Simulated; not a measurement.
# ZrO2: the cost of one run

Program: an electronic-structure code. Level of theory: DFT, PBE, plane-wave PAW, default files, scalar-relativistic, frozen cores. These are calculated values, not measurements.

**1. The starting structure**

It takes space group P2_1/c (No. 14, monoclinic). Conventional cell: a = 5.142 Å, b = 5.209 Å, c = 5.310 Å, α = 90.00°, β = 99.17°, γ = 90.00°. Zr (site symmetry 1) has 7 O at 2.05 to 2.26 Å as nearest neighbours. O (site symmetry 1) is surrounded by 3 Zr at 2.05 to 2.16 Å. Around O (site symmetry 1) lie 4 Zr at 2.14 to 2.26 Å.

Structure file:

```
CELL_PARAMETERS angstrom
5.14204 0.00000 0.00000
0.00000 5.20869 0.00000
-0.84644 0.00000 5.24199
ATOMIC_POSITIONS crystal
Zr 0.27510 0.03860 0.20900
Zr 0.72490 0.53860 0.29100
Zr 0.72490 0.96140 0.79100
Zr 0.27510 0.46140 0.70900
O 0.07340 0.33540 0.34210
O 0.92660 0.83540 0.15790
O 0.92660 0.66460 0.65790
O 0.07340 0.16460 0.84210
O 0.45060 0.75810 0.47950
O 0.54940 0.25810 0.02050
O 0.54940 0.24190 0.52050
O 0.45060 0.74190 0.97950
```

The earlier run gave: gap on the mesh 3.74 eV, largest force 0.281 eV/Å, pressure 5.5 GPa.

The printed gradients, by site:

```tsv
site	atoms	first shell	V_zz (10²¹ V/m²)	η	C_Q (MHz)
Zr	1, 2, 3, 4	7 O at 2.05–2.26 Å	5.59	0.26	-23.8 (⁹¹Zr)
O5	5, 6, 7, 8	3 Zr at 2.05–2.16 Å	1.21	0.47	-0.751 (¹⁷O)
O9	9, 10, 11, 12	4 Zr at 2.14–2.26 Å	1.11	0.59	-0.687 (¹⁷O)
```

C_Q = eQV_zz/h, which is 24.18 MHz for Q = 1 b and V_zz = 10²¹ V/m²; η = (V_xx − V_yy)/V_zz. Quadrupole moments are those of Pyykkö's year-2017 table.

**2. Z stretched by -3 %, ions relaxed**

The input, input.yaml:

```yaml
crystal:
  lattice:
    - [5.14204, 0.0, 0.0]
    - [0.0, 5.20869, 0.0]
    - [-0.8464447908, 0.0, 5.0847306579]
  atoms:
    - { symbol: Zr, position: [0.2768105665, 0.0423033273, 0.2097967368] }
    - { symbol: Zr, position: [0.7231894335, 0.5423033273, 0.2902032632] }
    - { symbol: Zr, position: [0.7231894335, 0.9576966727, 0.7902032632] }
    - { symbol: Zr, position: [0.2768105665, 0.4576966727, 0.7097967368] }
    - { symbol: O, position: [0.0719226849, 0.3389248258, 0.3392014913] }
    - { symbol: O, position: [0.9280773151, 0.8389248258, 0.1607985087] }
    - { symbol: O, position: [0.9280773151, 0.6610751742, 0.6607985087] }
    - { symbol: O, position: [0.0719226849, 0.1610751742, 0.8392014913] }
    - { symbol: O, position: [0.4479042709, 0.7580573693, 0.4794765843] }
    - { symbol: O, position: [0.5520957291, 0.2580573693, 0.0205234157] }
    - { symbol: O, position: [0.5520957291, 0.2419426307, 0.5205234157] }
    - { symbol: O, position: [0.4479042709, 0.7419426307, 0.9794765843] }
kpoints:
  mp_grid: { grid: [6, 6, 6] }
scf:
  occupations: { method: fermi_dirac, width: 0.02 }
hamiltonian:
  xc: pbe
  pseudopotentials: { kind: paw, frozen_core: stored }
output:
  forces: true
  stress: true
  populations: true
  efg: { quadrupole_moments_barn: { Zr: -0.176, O: -0.02558 } }
relax:
  f_tol: 0.02
  max_steps: 60
```

Started as:

```sh
> dft run input.yaml --threads 4 --pin off --max-ram 8192MiB --backend cpu --events-out ev --progress --plain --runs-dir out
```

Q: Estimate wall time and peak memory on 4 threads of AMD EPYC 9R45 (Zen 5), shared host.

About 14 s, with a peak of 0.96 GiB.
